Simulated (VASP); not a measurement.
# AlGaN2 (I-42d) in VASP: further runs

One crystal, AlGaN2, is run at these levels: PBE; tasks: density of states.

All numbers are computed with VASP 6.6.1; they aren't measurements. Logs are shortened: lines on timing, memory, paths and dates and some standing lists are left out, and cuts for length are marked.

### Step 1. The crystal as given

Symmetry: I-42d, No. 122, tetragonal system. Conventional cell: a = 4.473 Å, b = 4.473 Å, c = 8.951 Å, α = 90.00°, β = 90.00°, γ = 90.00°. Around Al (site symmetry -4) lie 4 N at 1.90 Å. Ga (site symmetry -4) has 4 N at 1.97 Å as nearest neighbours. N (site symmetry 2) is surrounded by 2 Al at 1.90 Å and 2 Ga at 1.97 Å.

The cell was built by a generator and needn't be a form met in nature.

### Step 2. Density of states, PBE

The input, POSCAR:

```
AlGaN2                                  
1.0
   -2.2366668904      2.2366668904      4.4755335065
    2.2366668904     -2.2366668904      4.4755335065
    2.2366668904      2.2366668904     -4.4755335065
  Al              Ga              N             
     2     2     4
Direct
     1.0000000000000000    1.0000000000000000    1.0000000000000000
     0.7500000000000000    0.2500000000000000    0.5000000000000000
     0.2500000000000000    0.7500000000000000    0.5000000000000000
     0.5000000000000000    0.5000000000000000    1.0000000000000000
     0.3750000000000000    0.8888005630315071    0.0138005630315071
     0.8750000000000000    0.3611994369684858    0.9861994369684929
     0.6388005630315071    0.6250000000000000    0.5138005630315071
     0.1111994369684929    0.1250000000000000    0.4861994369684858
```

The input, INCAR.step1:

```
  ALGO = Fast
  EDIFF = 1E-7
  ENCUT = 520
  GGA = PE
  ISIF = 2
  ISMEAR = 0
  KPAR = 8
  LASPH = T
  LCHARG = T
  LREAL = F
  LWAVE = F
  NBANDS = 36
  NELM = 80
  PREC = Accurate
  SIGMA = 0.03
```

The input, KPOINTS.step1:

```
k-points
0
Gamma
  8 8 8
```

The input, INCAR.step2:

```
  ALGO = Fast
  EDIFF = 1E-7
  ENCUT = 520
  GGA = PE
  ICHARG = 11
  ISIF = 2
  ISMEAR = -5
  KPAR = 8
  LASPH = T
  LCHARG = F
  LORBIT = 11
  LREAL = F
  LWAVE = F
  NBANDS = 36
  NEDOS = 2001
  NELM = 80
  PREC = Accurate
  SIGMA = 0.03
```

The input, KPOINTS.step2:

```
k-points
0
Gamma
  12 12 12
```

Potentials or basis: VASP PAW PBE potentials, release 64 (Al, Ga_d, N).

Launch:

```console
$ cat potpaw_PBE.64/Al/POTCAR potpaw_PBE.64/Ga_d/POTCAR potpaw_PBE.64/N/POTCAR > POTCAR
$ cp INCAR.step1 INCAR
$ cp KPOINTS.step1 KPOINTS
$ mpirun -np 8 vasp_std > vasp.out
$ cp INCAR.step2 INCAR
$ cp KPOINTS.step2 KPOINTS
$ mpirun -np 8 vasp_std > vasp.out
```

OUTCAR:

```text
EDIFF = 1E-7
   ENCUT = 520
   GGA = PE
   ICHARG = 11
   ISIF = 2
   ISMEAR = -5
   LASPH = T
   LORBIT = 11
   LREAL = F
   NELM = 80
   PREC = Accurate

 ion  position               nearest neighbor table
   1  0.000  0.000  0.000-   8 1.90   6 1.90   7 1.90   5 1.90   2 3.16   2 3.16   2 3.16   2 3.16

   2  0.750  0.250  0.500-   5 1.90   7 1.90   6 1.90   8 1.90   1 3.16   1 3.16   1 3.16   1 3.16

   3  0.250  0.750  0.500-   5 1.97   7 1.97   8 1.97   6 1.97
   4  0.500  0.500  0.000-   7 1.97   5 1.97   8 1.97   6 1.97
   5  0.375  0.889  0.014-   1 1.90   2 1.90   4 1.97   3 1.97
   6  0.875  0.361  0.986-   1 1.90   2 1.90   4 1.97   3 1.97
   7  0.639  0.625  0.514-   1 1.90   2 1.90   3 1.97   4 1.97
   8  0.111  0.125  0.486-   1 1.90   2 1.90   4 1.97   3 1.97

  LATTYP: Found a body centered tetragonal cell.
 ALAT       =     4.4733337808
 C/A-ratio  =     2.0009834838

  Lattice vectors:

 A1 = (  -2.2366668904,   2.2366668904,   4.4755335065)
 A2 = (   2.2366668904,  -2.2366668904,   4.4755335065)
 A3 = (   2.2366668904,   2.2366668904,  -4.4755335065)

Analysis of symmetry for initial positions (statically):
=====================================================================
 Subroutine PRICEL returns:
 Original cell was already a primitive cell.

 Routine SETGRP: Setting up the symmetry group for a
 body centered tetragonal supercell.

 Subroutine GETGRP returns: Found  8 space group operations
 (whereof  4 operations were pure point group operations)
 out of a pool of 16 trial point group operations.

The static configuration has the point symmetry S_4 .
 The point group associated with its full space group is D_2d.

Analysis of symmetry for dynamics (positions and initial velocities):
=====================================================================
 Subroutine PRICEL returns:
 Original cell was already a primitive cell.

 Routine SETGRP: Setting up the symmetry group for a
 body centered tetragonal supercell.

 Subroutine GETGRP returns: Found  8 space group operations
 (whereof  4 operations were pure point group operations)
 out of a pool of 16 trial point group operations.

The dynamic configuration has the point symmetry S_4 .
 The point group associated with its full space group is D_2d.

 Subroutine INISYM returns: Found  8 space group operations
 (whereof  4 operations are pure point group operations),
 and found     1 'primitive' translations

----------------------------------------------------------------------------------------

                                     Primitive cell

  volume of cell :      89.5586

  direct lattice vectors                    reciprocal lattice vectors
    -2.236666890  2.236666890  4.475533506     0.000000000  0.223546922  0.111718525
     2.236666890 -2.236666890  4.475533506     0.223546922  0.000000000  0.111718525
     2.236666890  2.236666890 -4.475533506     0.223546922  0.223546922  0.000000000

  length of vectors
     5.480488822  5.480488822  5.480488822     0.249908494  0.249908494  0.316143090

  position of ions in fractional coordinates (direct lattice)
     0.000000000  0.000000000  0.000000000
     0.750000000  0.250000000  0.500000000
     0.250000000  0.750000000  0.500000000
     0.500000000  0.500000000  0.000000000
     0.375000000  0.888800563  0.013800563
     0.875000000  0.361199437  0.986199437
     0.638800563  0.625000000  0.513800563
     0.111199437  0.125000000  0.486199437

  ion indices of the primitive-cell ions
   primitive index   ion index
                 1           1
                 2           2
                 3           3
                 4           4
                 5           5
                 6           6
                 7           7
                 8           8

----------------------------------------------------------------------------------------

 KPOINTS: k-points

Automatic generation of k-mesh.
 Grid dimensions read from file:
 generate k-points for:   12   12   12

 Generating k-lattice:

  Cartesian coordinates                     Fractional coordinates (reciprocal lattice)
     0.000000000  0.018628910  0.009309877     0.083333333  0.000000000  0.000000000
     0.018628910  0.000000000  0.009309877     0.000000000  0.083333333  0.000000000
     0.018628910  0.018628910  0.000000000     0.000000000  0.000000000  0.083333333

  Length of vectors
     0.020825708  0.020825708  0.026345257

  Shift w.r.t. Gamma in fractional coordinates (k-lattice)
     0.000000000  0.000000000  0.000000000

 TETIRR: Found   2206 inequivalent tetrahedra from    10368

 Subroutine IBZKPT returns following result:
 ===========================================

 Found    163 irreducible k-points:

 Following reciprocal coordinates:
            Coordinates               Weight
  0.000000  0.000000  0.000000      1.000000
  0.083333 -0.000000  0.000000      8.000000
  0.166667 -0.000000  0.000000      8.000000
  0.250000 -0.000000  0.000000      8.000000
  0.333333 -0.000000  0.000000      8.000000
  0.416667  0.000000 -0.000000      8.000000
[... 16 lines left out ...]
  0.500000  0.166667  0.000000     16.000000
 -0.416667  0.166667  0.000000     16.000000
 [... further k-points ...]
   k-points           NKPTS =    163   k-points in BZ     NKDIM =    163   number of bands    NBANDS=     36
   number of dos      NEDOS =   2001   number of ions     NIONS =      8
   total plane-waves  NPLWV =  74088
   dimension x,y,z NGX =    42 NGY =   42 NGZ =   42
   dimension x,y,z NGXF=    84 NGYF=   84 NGZF=   84
   ions per type =               2   2   4
   NGX,Y,Z   is equivalent  to a cutoff of  12.74, 12.74, 12.74 a.u.
   NGXF,Y,Z  is equivalent  to a cutoff of  25.48, 25.48, 25.48 a.u.
 SYSTEM =  unknown system
   PREC   = accura    normal or accurate (medium, high low for compatibility)
   ISTART =      0    job   : 0-new  1-cont  2-samecut
   ICHARG =     11    charge: 1-file 2-atom 10-const
   ISPIN  =      1    spin polarized calculation?
   LNONCOLLINEAR =      F non collinear calculations
   LSORBIT =      F    spin-orbit coupling
   LASPH  =      T    aspherical Exc in radial PAW
   ENCUT  =  520.0 eV  38.22 Ry    6.18 a.u.  10.19 10.19 10.19*2*pi/ulx,y,z
   NELM   =     80;   NELMIN=  2; NELMDL=  0     # of ELM steps
   EDIFF  = 0.1E-06   stopping-criterion for ELM
   LREAL  =      F    real-space projection
   EDIFFG = 0.1E-05   stopping-criterion for IOM
   NSW    =      0    number of steps for IOM
   IBRION =     -1    ionic relax: 0-MD 1-quasi-New 2-CG
   NFREE  =      0    steps in history (QN), initial steepest desc. (CG)
   ISIF   =      2    stress and relaxation
   ISYM   =      2    0-nonsym 1-usesym 2-fastsym
   POTIM  = 0.5000    time-step for ionic-motion
   TEBEG  =    0.0;   TEEND  =   0.0 temperature during run
   PSTRESS=    0.0 pullay stress
   NELECT =      52.0000    total number of electrons
   NUPDOWN=      -1.0000    fix difference up-down
   EMIN   =  10.00;   EMAX   =-10.00  energy-range for DOS
   EFERMI =   0.00;   METHOD = LEGACY
   ISMEAR =    -5;   SIGMA  =   0.03  broadening in eV -4-tet -1-fermi 0-gaus
   EFERMI_NEDOS =   21; number of points for ismear=-14 and -15
   IALGO  =     68    algorithm
   IMIX   =      4    mixing-type and parameters
     AMIX     =   0.40;   BMIX     =  1.00
     AMIX_MAG =   1.60;   BMIX_MAG =  1.00
  volume/ion in A,a.u.               =      11.19        75.55
  Fermi-wavevector in a.u.,A,eV,Ry     =   1.365757  2.580907 25.378845  1.865292
  Thomas-Fermi vector in A             =   2.491957
   LORBIT       =     11    0 simple, 1 ext, 2 COOP (PROOUT), +10 PAW based schemes
   GGA     = PE    functional components
   LHFCALC =     F    Hartree Fock is set to
   AEXX    =    0.0000 exact exchange contribution
   IVDW    =     0    specifies the selected vdW correction
   LEPSILON=     F    determine dielectric tensor
   LRPA    =     F    only Hartree local field effects (RPA)
 non-spin polarized calculation
 RMM-DIIS sequential band-by-band and
 Fermi weights with tetrahedron method with Bloechl corrections
  energy-cutoff  :      520.00
  volume of cell :       89.56
 maximum number of plane-waves:      2445
 NGX is ok and might be reduce to    42

 number of electron      52.0000000 magnetization

 Free energy of the ion-electron system (eV)
  ---------------------------------------------------
  ext. energy  EPLUGINS =         0.00000000
  ---------------------------------------------------
  free energy    TOTEN  =       -53.99960929 eV

  energy without entropy =      -53.99960929  energy(sigma->0) =      -53.99960929

 E-fermi :   5.3549     XC(G=0): -11.2061

 val. band max:        5.3413281967   @ k =   0.0000   0.0000   0.0000
 cond. band min:       8.0532177464   @ k =   0.0000   0.0000   0.0000
 fundamental gap:      2.7118895497
 Fermi energy:         5.3549127485

 k-point     1 :       0.0000    0.0000    0.0000
  band No.  band energies     occupation
      1      -9.9281      2.00000
      2      -8.5965      2.00000
      3      -8.5965      2.00000
      4      -8.5787      2.00000
      5      -7.6437      2.00000
      6      -7.6282      2.00000
[... 28 lines left out ...]
     35      16.2274      0.00000
     36      16.5994      0.00000
[... 866 lines left out ...]
      6      -7.6235      2.00000
[... 28 lines left out ...]
     35      15.7113      0.00000
     36      16.0775      0.00000

 [... further k-points ...]

------------------------ aborting loop because EDIFF is reached ----------------------------------------

  FORCE on cell =-STRESS in cart. coord.  units (eV):
  Direction    XX          YY          ZZ          XY          YZ          ZX
  --------------------------------------------------------------------------------------
  -------------------------------------------------------------------------------------
  Total       -0.2365519     -0.2365519     -0.1969438      0.0000000     -0.0000000      0.0000000
  in kB       -4.2318436     -4.2318436     -3.5232661      0.0000000     -0.0000000      0.0000000
  external PRESSURE =      -3.9956511 kB  Pullay stress =       0.0000000 kB

 VOLUME and BASIS-vectors are now :
 -----------------------------------------------------------------------------
  energy-cutoff  :      520.00
  volume of cell :       89.56
      direct lattice vectors                 reciprocal lattice vectors
    -2.236666890  2.236666890  4.475533506     0.000000000  0.223546922  0.111718525
     2.236666890 -2.236666890  4.475533506     0.223546922  0.000000000  0.111718525
     2.236666890  2.236666890 -4.475533506     0.223546922  0.223546922  0.000000000

 POSITION                                       TOTAL-FORCE (eV/Angst)
 -----------------------------------------------------------------------------------
      0.00000      0.00000      0.00000        -0.000000      0.000000      0.000000
      0.00000      2.23667      2.23777        -0.000000      0.000000      0.000000
      2.23667      0.00000      2.23777        -0.000000      0.000000     -0.000000
      0.00000      0.00000      4.47553        -0.000000      0.000000      0.000000
      1.18007     -1.11833      5.59442        -0.004095      0.000000      0.000000
      1.05660      3.35500      1.11888         0.004095      0.000000      0.000000
      1.11833      1.18007      3.35665        -0.000000     -0.004095      0.000000
      1.11833      1.05660     -1.11888        -0.000000      0.004095      0.000000
 -----------------------------------------------------------------------------------
    total drift:                                0.000005      0.000005     -0.000001

  FREE ENERGIE OF THE ION-ELECTRON SYSTEM (eV)
  ---------------------------------------------------
  free  energy   TOTEN  =       -53.9996092873 eV

  energy  without entropy=      -53.9996092873  energy(sigma->0) =      -53.99960929

 total charge

# of ion       s       p       d       tot
------------------------------------------
    1        0.370   0.433   0.000   0.803
    2        0.370   0.433   0.000   0.803
    3        0.781   0.869  10.160  11.810
    4        0.781   0.869  10.160  11.810
    5        1.224   2.559   0.000   3.783
    6        1.224   2.559   0.000   3.783
    7        1.224   2.559   0.000   3.783
    8        1.224   2.559   0.000   3.783
--------------------------------------------------
tot          7.198  12.840  20.319  40.358
```

Wall time 4 min (8 MPI ranks of Intel Xeon Platinum 8488C (Sapphire Rapids), shared host); peak memory 0.56 GiB.

What came out:

```yaml
Valence_electrons_inside_the_program's_atomic_spheres: Al 0.80; Ga 11.81; N 3.78
```

Levels at points of the mesh, in eV from the valence-band top:
| k point | band 23 | band 24 | band 25 | band 26 | band 27 | band 28 | band 29 | band 30 |
| --- | --- | --- | --- | --- | --- | --- | --- | --- |
| (0.00, 0.00, 0.00) | -2.15 | -0.04 | -0.04 | 0.00 | 2.71 | 3.35 | 6.15 | 6.15 |
| (0.50, 0.00, 0.00) | -1.72 | -1.66 | -0.92 | -0.68 | 5.81 | 5.89 | 6.42 | 6.58 |
| (0.50, 0.50, 0.00) | -0.68 | -0.68 | -0.56 | -0.56 | 5.43 | 5.43 | 7.50 | 7.50 |
| (0.50, 0.50, 0.50) | -1.25 | -1.25 | -1.16 | -1.16 | 3.45 | 3.45 | 5.03 | 5.03 |

States per cell in windows of 0.5 eV (zero at the valence-band top; states under -8 eV left out):
| from (eV) | total | N5_p | N6_p | N7_p | N8_p | Ga3_s | Ga4_s |
| --- | --- | --- | --- | --- | --- | --- | --- |
| -8.0 | 0.00 | 0.00 | 0.00 | 0.00 | 0.00 | 0.00 | 0.00 |
| -7.5 | 0.00 | 0.00 | 0.00 | 0.00 | 0.00 | 0.00 | 0.00 |
| -7.0 | 0.00 | 0.00 | 0.00 | 0.00 | 0.00 | 0.00 | 0.00 |
| -6.5 | 0.33 | 0.02 | 0.02 | 0.02 | 0.02 | 0.03 | 0.03 |
| -6.0 | 1.01 | 0.07 | 0.07 | 0.07 | 0.07 | 0.11 | 0.11 |
| -5.5 | 2.48 | 0.17 | 0.17 | 0.17 | 0.17 | 0.27 | 0.27 |
| -5.0 | 1.67 | 0.13 | 0.13 | 0.13 | 0.13 | 0.07 | 0.07 |
| -4.5 | 0.93 | 0.07 | 0.07 | 0.07 | 0.07 | 0.01 | 0.01 |
| -4.0 | 1.22 | 0.11 | 0.11 | 0.11 | 0.11 | 0.02 | 0.02 |
| -3.5 | 1.66 | 0.15 | 0.15 | 0.15 | 0.15 | 0.03 | 0.03 |
| -3.0 | 1.74 | 0.18 | 0.18 | 0.18 | 0.18 | 0.02 | 0.02 |
| -2.5 | 2.66 | 0.29 | 0.29 | 0.29 | 0.29 | 0.02 | 0.02 |
| -2.0 | 2.94 | 0.35 | 0.35 | 0.35 | 0.35 | 0.01 | 0.01 |
| -1.5 | 3.14 | 0.40 | 0.40 | 0.40 | 0.40 | 0.01 | 0.01 |
| -1.0 | 2.92 | 0.40 | 0.40 | 0.40 | 0.40 | 0.00 | 0.00 |
| -0.5 | 1.33 | 0.19 | 0.19 | 0.19 | 0.19 | 0.00 | 0.00 |
| 0.0 | 0.00 | 0.00 | 0.00 | 0.00 | 0.00 | 0.00 | 0.00 |
| 0.5 | 0.00 | 0.00 | 0.00 | 0.00 | 0.00 | 0.00 | 0.00 |
| 1.0 | 0.00 | 0.00 | 0.00 | 0.00 | 0.00 | 0.00 | 0.00 |
| 1.5 | 0.00 | 0.00 | 0.00 | 0.00 | 0.00 | 0.00 | 0.00 |
| 2.0 | 0.00 | 0.00 | 0.00 | 0.00 | 0.00 | 0.00 | 0.00 |
| 2.5 | 0.01 | 0.00 | 0.00 | 0.00 | 0.00 | 0.00 | 0.00 |
| 3.0 | 0.05 | 0.00 | 0.00 | 0.00 | 0.00 | 0.00 | 0.00 |
| 3.5 | 0.24 | 0.01 | 0.01 | 0.01 | 0.01 | 0.01 | 0.01 |
| 4.0 | 0.48 | 0.01 | 0.01 | 0.01 | 0.01 | 0.01 | 0.01 |
| 4.5 | 0.79 | 0.03 | 0.03 | 0.03 | 0.03 | 0.02 | 0.02 |
| 5.0 | 1.52 | 0.07 | 0.07 | 0.07 | 0.07 | 0.07 | 0.07 |
| 5.5 | 1.78 | 0.08 | 0.08 | 0.08 | 0.08 | 0.11 | 0.11 |
| 6.0 | 1.44 | 0.07 | 0.07 | 0.07 | 0.07 | 0.05 | 0.05 |
| 6.5 | 1.43 | 0.06 | 0.06 | 0.06 | 0.06 | 0.06 | 0.06 |
| 7.0 | 0.92 | 0.05 | 0.05 | 0.05 | 0.05 | 0.10 | 0.10 |
| 7.5 | 1.46 | 0.08 | 0.08 | 0.08 | 0.08 | 0.14 | 0.14 |

### Step 3. Density of states, PBE

The input, POSCAR:

```
AlGaN2                                  
1.0
    5.4934014614      0.0000000000      0.0000000000
    0.0000000000      6.3391894828      0.0000000000
    0.0000000000      0.0000000000      5.1417081663
  Al              Ga              N             
     4     4     8
Direct
     0.5821569710789302    0.1251203255248730    0.0007609158456220
     0.0821569710789302    0.3748796744751270    0.0007609158456220
     0.9178430289210698    0.6251203255248730    0.5007609158456220
     0.4178430289210698    0.8748796744751270    0.5007609158456220
     0.5851152102773122    0.6247215493289614    0.0010492298291618
     0.4148847897226878    0.3752784506710386    0.5010492298291618
     0.9148847897226878    0.1247215493289614    0.5010492298291618
     0.0851152102773122    0.8752784506710386    0.0010492298291618
     0.9112354400021999    0.1311620370228609    0.8864118553908982
     0.4225207145248930    0.8809816183374122    0.8717546389343229
     0.4112354400022000    0.3688379629771391    0.8864118553908982
     0.9225207145248929    0.6190183816625878    0.8717546389343229
     0.5887645599978001    0.6311620370228609    0.3864118553908982
     0.0774792854751070    0.3809816183374122    0.3717546389343229
     0.0887645599978000    0.8688379629771391    0.3864118553908982
     0.5774792854751071    0.1190183816625878    0.3717546389343229
```

INCAR.step1: that of step 2 with these lines changed.

```diff
@@ -11,3 +11,3 @@
   LWAVE = F
-  NBANDS = 36
+  NBANDS = 66
   NELM = 80
```

The input, KPOINTS.step1:

```
k-points
0
Gamma
  6 4 6
```

INCAR.step2: that of step 2 with these lines changed.

```diff
@@ -13,3 +13,3 @@
   LWAVE = F
-  NBANDS = 36
+  NBANDS = 66
   NEDOS = 2001
```

The input, KPOINTS.step2:

```
k-points
0
Gamma
  9 6 9
```

Potentials or basis: VASP PAW PBE potentials, release 64 (Al, Ga_d, N).

Launch:

```console
$ cat potpaw_PBE.64/Al/POTCAR potpaw_PBE.64/Ga_d/POTCAR potpaw_PBE.64/N/POTCAR > POTCAR
$ cp INCAR.step1 INCAR
$ cp KPOINTS.step1 KPOINTS
$ mpirun -np 8 vasp_std > vasp.out
$ cp INCAR.step2 INCAR
$ cp KPOINTS.step2 KPOINTS
$ mpirun -np 8 vasp_std > vasp.out
```

Run time: 7.5 min. Hardware: 8 MPI ranks of Intel Xeon Platinum 8488C (Sapphire Rapids), shared host; peak memory 0.87 GiB.

It converged, with:

```yaml
Valence_electrons_inside_the_program's_atomic_spheres: Al 0.80; Ga 11.80; N 3.79
```

Levels at points of the mesh, in eV from the valence-band top:
```
           k point  band 49  band 50  band 51  band 52  band 53  band 54  band 55  band 56
(0.00, 0.00, 0.00)    -0.70    -0.05    -0.05     0.00     2.87     5.05     5.25     5.77
(0.00, 0.50, 0.00)    -0.47    -0.47    -0.37    -0.37     4.80     4.80     5.29     5.29
```

States per cell in windows of 1 eV (zero at the valence-band top; states under -8 eV left out):
```
from (eV)  total  N9_p  N11_p  N13_p  N15_p  N10_p  N12_p
     -8.0   0.00  0.00   0.00   0.00   0.00   0.00   0.00
     -7.0   0.26  0.01   0.01   0.01   0.01   0.01   0.01
     -6.0   7.67  0.27   0.27   0.27   0.27   0.26   0.26
     -5.0   5.22  0.19   0.19   0.19   0.19   0.22   0.22
     -4.0   6.14  0.29   0.29   0.29   0.29   0.27   0.27
     -3.0   8.02  0.44   0.44   0.44   0.44   0.42   0.42
     -2.0  12.43  0.76   0.76   0.76   0.76   0.78   0.78
     -1.0   8.54  0.59   0.59   0.59   0.59   0.59   0.59
      0.0   0.00  0.00   0.00   0.00   0.00   0.00   0.00
      1.0   0.00  0.00   0.00   0.00   0.00   0.00   0.00
      2.0   0.00  0.00   0.00   0.00   0.00   0.00   0.00
      3.0   0.22  0.00   0.00   0.00   0.00   0.00   0.00
      4.0   1.65  0.03   0.03   0.03   0.03   0.03   0.03
      5.0   7.27  0.12   0.12   0.12   0.12   0.11   0.11
      6.0   6.08  0.13   0.13   0.13   0.13   0.12   0.12
      7.0   5.78  0.14   0.14   0.14   0.14   0.15   0.15
```
